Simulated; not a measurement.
# Cu: from pressures at one cell to lattice constants

```cif
data_structure
_symmetry_space_group_name_H-M 'P 1'
_symmetry_Int_Tables_number 1
_cell_length_a 2.5666
_cell_length_b 2.5666
_cell_length_c 2.5666
_cell_angle_alpha 60.000
_cell_angle_beta 60.000
_cell_angle_gamma 60.000
_cell_volume 11.96
loop_
_atom_site_label
_atom_site_type_symbol
_atom_site_fract_x
_atom_site_fract_y
_atom_site_fract_z
_atom_site_occupancy
Cu1 Cu 0.00000 0.00000 0.00000 1
```

The runs use the primitive cell with vectors (0.000, 1.815, 1.815), (1.815, 0.000, 1.815), (1.815, 1.815, 0.000) Å, to which the k mesh refers.

The structure comes from a relaxation in the same program, started in the fcc type, and has space group Fm-3m. Whether it is a known phase or the ground state wasn't checked.

All-electron LAPW, scalar-relativistic.

Numerical set-up: a Γ-centred 20×20×20 k mesh, Fermi–Dirac smearing of 0.03 eV, basis error target 0.5 meV/atom, no spin polarisation.

With PBE, a Birch–Murnaghan fit over five volumes gives V0 = 11.95 Å³/atom, B0 = 140.8 GPa and B0′ = 5.11. At the listed cell (11.96 Å³/atom) the functionals give these pressures:

| functional | P (GPa) |
| --- | --- |
| PBE | -0.03 |
| LDA | -14.01 |
| PBEsol | -8.07 |
| r²SCAN | -6.48 |

(1) Taking the stiffness at this cell, B = B0 + B0′P = 140.7 GPa, to hold for all functionals, estimate each one's zero-pressure volume for this shape.

(2) A second r²SCAN run at V/V(cell) = 1.04 gives -10.99 GPa. Use both r²SCAN points to improve its estimate.

Results:

(1) Murnaghan's form from the cell, V0 = V (1 − B0′P/B)^(−1/B0′), gives PBEsol 11.37, r²SCAN 11.47 Å³/atom, against 11.95 for PBE; in length, PBEsol -1.7 %, r²SCAN -1.4 % from PBE. Each functional's own stiffness differs, by 20 to 30 % at times, and the shifts of volume are uncertain by as much. LDA lies too far from zero pressure for this estimate.

(2) The mean modulus over that step is −ΔP/Δln V = 115 GPa. A Murnaghan curve with the same B0′ through both points has B0 = 160 GPa and V0 = 11.43 Å³/atom, which replaces the first estimate of 11.47.

Time and hardware: 9 timed runs behind this took 16 to 23 s of wall time each (median 19 s), on one thread of AMD EPYC 7R43 (Zen 3) or Arm Neoverse V1. Launch command: `dft run input.yaml --threads 1 --pin off --max-ram 2048MiB --backend cpu --events-out ev --progress --plain --runs-dir out`. The hosts were shared, so the times are rough. The program was a development build.
